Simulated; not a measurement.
# AlClO: the cost of one run

Computed with an electronic-structure code (DFT, PBE, plane-wave PAW, default files, scalar-relativistic, as far as a step names no other, unless a step's input says otherwise).

## (1) The structure to begin with

The structure is orthorhombic, space group Pmmn (No. 59). The conventional cell has a = 3.610 Å, b = 3.620 Å, c = 7.670 Å, α = 90.00°, β = 90.00°, γ = 90.00°. Around Al (site symmetry mm2) lie 4 O at 1.86 to 2.19 Å and 2 Cl at 2.40 Å. Around Cl (site symmetry mm2) lie 2 Al at 2.40 Å. O (site symmetry mm2) is surrounded by 4 Al at 1.86 to 2.19 Å.

Structure file:

```cif
data_structure
_symmetry_space_group_name_H-M 'P 1'
_symmetry_Int_Tables_number 1
_cell_length_a 3.6100
_cell_length_b 3.6200
_cell_length_c 7.6700
_cell_angle_alpha 90.000
_cell_angle_beta 90.000
_cell_angle_gamma 90.000
_cell_volume 100.23
loop_
_atom_site_label
_atom_site_type_symbol
_atom_site_fract_x
_atom_site_fract_y
_atom_site_fract_z
_atom_site_occupancy
Al1 Al 0.00000 0.50000 0.10989 1
Al2 Al 0.50000 0.00000 0.89011 1
Cl1 Cl 0.50000 0.50000 0.31617 1
Cl2 Cl 0.00000 0.00000 0.68383 1
O1 O 0.50000 0.50000 0.94736 1
O2 O 0.00000 0.00000 0.05264 1
```

The earlier run gave: gap on the mesh 4.12 eV, largest force 0.016 eV/Å, pressure -7.4 GPa.

Like atoms gathered into sites:

| site | atoms | first shell | V_zz (10²¹ V/m²) | η | C_Q (MHz) |
| --- | --- | --- | --- | --- | --- |
| Al | 1, 2 | 4 O at 1.86–2.19 Å, 2 Cl at 2.40 Å | -4.08 | 0.29 | -14.5 (²⁷Al) |
| Cl | 3, 4 | 2 Al at 2.40 Å, angle 98° | 12.59 | 0.91 | -24.7 (³⁵Cl) |
| O | 5, 6 | 4 Al at 1.86–2.19 Å | -4.25 | 0.92 | 2.63 (¹⁷O) |

Conventions: |V_zz| ≥ |V_yy| ≥ |V_xx|, η = (V_xx − V_yy)/V_zz, C_Q = eQV_zz/h. Nuclear quadrupole moments: year-2017 set (Pyykkö).

## (2) Trying other settings (basis.ecutwfc = 250 eV)

Contents of input.yaml:

```yaml
crystal:
  lattice:
    - [3.61, 0.0, 0.0]
    - [0.0, 3.62, 0.0]
    - [0.0, 0.0, 7.67]
  atoms:
    - { symbol: Al, position: [0.0, 0.5, 0.1098933283] }
    - { symbol: Al, position: [0.5, 0.0, 0.8901066717] }
    - { symbol: Cl, position: [0.5, 0.5, 0.3161718041] }
    - { symbol: Cl, position: [0.0, 0.0, 0.6838281959] }
    - { symbol: O, position: [0.5, 0.5, 0.9473631479] }
    - { symbol: O, position: [0.0, 0.0, 0.0526368521] }
kpoints:
  mp_grid: { grid: [5, 5, 3] }
scf:
  occupations: { method: fermi_dirac, width: 0.02 }
hamiltonian:
  xc: pbe
  pseudopotentials: { kind: paw }
output:
  forces: true
  stress: true
  populations: true
  efg:
    quadrupole_moments_barn: { Al: 0.1466, Cl: -0.08112, O: -0.02558 }
    contact_densities: true
basis:
  ecutwfc: "250 eV"
```

Run with:

```bash
$ dft run input.yaml --threads 1 --pin off --max-ram 2560MiB --backend cpu --events-out ev --progress --plain --runs-dir out
```

Q: Estimate wall time and peak memory on 1 thread of Intel Xeon 6975P-C (Granite Rapids), shared host.

About 1.9 s, with a peak of 0.37 GiB.
